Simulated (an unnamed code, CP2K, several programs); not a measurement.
Energy against volume for BaCaTe₂, ordered on the rocksalt lattice (R-3m) with 4 atoms a cell, at fixed shape and fractional coordinates, computed by several methods (PBE and r2SCAN, where shown, with plane waves in the unnamed code); the cell shown is that of r2SCAN. With free coordinates or axes held, a curve is too stiff, and on another method's shape its minimum isn't the method's own volume. The symmetry is R-3m (No. 166, trigonal); conventional cell a = 4.748 Å, c = 23.337 Å, 37.96 Å³ an atom. Around Ca lie 6 Te at 3.25 Å; around Ba lie 6 Te at 3.48 Å; around Te lie 3 Ca at 3.25 Å and 3 Ba at 3.48 Å. (Calculated; spin-unpolarised; the phase may be known or hypothetical.) Energies count from each curve's lowest point; fits are third-order Birch-Murnaghan.

```yaml
crystal:
  lattice:
    - [2.37387, 1.37056, 7.77908]
    - [-2.37387, 1.37056, 7.77908]
    - [0.00000, -2.74111, 7.77908]
  atoms:
    - { symbol: Ca, position: [0.00000, 0.00000, 0.00000] }
    - { symbol: Ba, position: [0.50000, 0.50000, 0.50000] }
    - { symbol: Te, position: [0.25848, 0.25848, 0.25848] }
    - { symbol: Te, position: [0.74152, 0.74152, 0.74152] }
```

light PBE (260 eV, its own mesh), on the shape of the cell shown:

| V (Å³/atom) | E (meV/atom) |
| --- | --- |
| 34.927 | 64.49 |
| 36.446 | 6.80 |
| 37.964 | 11.23 |
| 39.483 | 0.00 |
| 41.001 | 14.01 |
| 42.520 | 43.63 |

The points scatter about a smooth fit, as a low cutoff and a light mesh can make them, so no fit is quoted.

r2SCAN, on the shape of its own relaxed cell:

| V (Å³/atom) | E (meV/atom) |
| --- | --- |
| 35.686 | 16.76 |
| 36.825 | 4.00 |
| 37.964 | 0.00 |
| 39.103 | 3.48 |
| 40.242 | 13.36 |

V₀ = 37.97 Å³ an atom and B₀ = 35 GPa.

PBE, on the shape of its own relaxed cell:

| V (Å³/atom) | E (meV/atom) |
| --- | --- |
| 35.794 | 15.63 |
| 36.937 | 3.72 |
| 38.079 | 0.00 |
| 39.222 | 3.28 |
| 40.364 | 12.54 |

V₀ = 38.09 Å³ an atom and B₀ = 33 GPa.

PBE/SZV (CP2K), on the shape of the cell shown:
```tsv
V (Å³/atom)	E (meV/atom)
33.408	320.86
35.686	168.67
37.964	74.18
40.242	21.73
42.520	0.00
```
The lowest point is an end point, so the minimum isn't bracketed.

PBE/DZVP (CP2K), on the shape of the cell shown:
```csv
V (Å³/atom),E (meV/atom)
33.408,96.56
35.686,27.15
37.964,0.00
40.242,3.78
42.520,30.19
```
V₀ = 38.76 Å³ an atom and B₀ = 33 GPa.

Wall time of the runs with 4 atoms in the input, where recorded: PBE single point in the unnamed code (11 runs), 1 to 10 s each; r2SCAN single point in the unnamed code (5 runs), 18 to 20 s each. They ran on 2 threads of Arm Neoverse N1. Each time covers all that its run computed. The hosts were shared with other jobs. The unnamed code was a development build.
